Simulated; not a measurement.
# Electric field gradients in ZrO2

The cell is a computed structure from the Materials Project (it need not be an observed phase) whose atoms were relaxed with PBE, the cell held.

```xyz
24
Lattice="5.5540 0.0000 0.0000 0.0000 9.9822 0.0000 0.0000 0.0000 5.7836" Properties=species:S:1:pos:R:3 pbc="T T T"
Zr    0.8186    1.2956    5.2424
Zr    3.5956    1.2956    3.4330
Zr    0.8186    3.6954    2.3506
Zr    3.5956    3.6954    0.5412
Zr    1.9584    6.2867    5.2424
Zr    4.7354    6.2867    3.4330
Zr    1.9584    8.6865    2.3506
Zr    4.7354    8.6865    0.5412
O     4.6010    0.1441    4.8876
O     1.8240    0.1441    3.7878
O     2.6388    2.3163    5.0697
O     5.4158    2.3163    3.6058
O     2.6388    2.6748    2.1779
O     5.4158    2.6748    0.7139
O     1.8240    4.8470    0.8960
O     4.6010    4.8470    1.9958
O     3.7301    5.1352    4.8876
O     0.9530    5.1352    3.7878
O     0.1382    7.3073    5.0697
O     2.9152    7.3073    3.6058
O     0.1382    7.6659    2.1779
O     2.9152    7.6659    0.7139
O     3.7301    9.8380    1.9958
O     0.9530    9.8380    0.8960
```

Atoms are numbered from 1 in the order listed; like atoms form one site, named after its first atom.

The numbers come from a DFT calculation (r2SCAN, plane waves and PAW (field gradients read without the response of the frozen cores, which leaves them typically 4 to 6 % off), scalar-relativistic, 500 eV cutoff, Γ-centred 5×3×4 k-points, Fermi–Dirac smearing 0.02 eV).

V_zz is the principal component of the electric field gradient with the largest magnitude, η = (V_xx − V_yy)/V_zz and C_Q = eQV_zz/h. Directions are in the Cartesian axes of the cell vectors above, for the atom listed; none is given where the gradient is under 0.02 or η is above 0.95.

(1) What field gradients does the calculation give at each kind of site?

Results:

(1) 

```tsv
site	first atom	first shell	V_zz (10²¹ V/m²)	η	direction of V_zz (x, y, z)
Zr	1	6 O at 2.04–2.15 Å	5.87	0.66	0.68 0.12 0.72
O9	9	3 Zr at 2.04–2.14 Å	0.79	0.96	–
O11	11	3 Zr at 2.09–2.15 Å	-1.39	0.52	0.05 0.81 -0.59
```

Without spin–orbit coupling (the program notes it for Zr) the gradients can shift by some per cent, and by up to a factor of two, as the program warns. Where η is near 1 the sign of V_zz means little.

The run took 1.9 min of wall time (1.9 min of CPU time) and 1.5 GiB at its peak, on 1 thread of Intel Xeon Platinum 8259CL CPU @ 2.50GHz (Skylake/Cascade Lake) (x86_64; 16 cores open to the job, memory cap 3.0 GiB, no GPU), a shared host with a load of 0.4 a core.
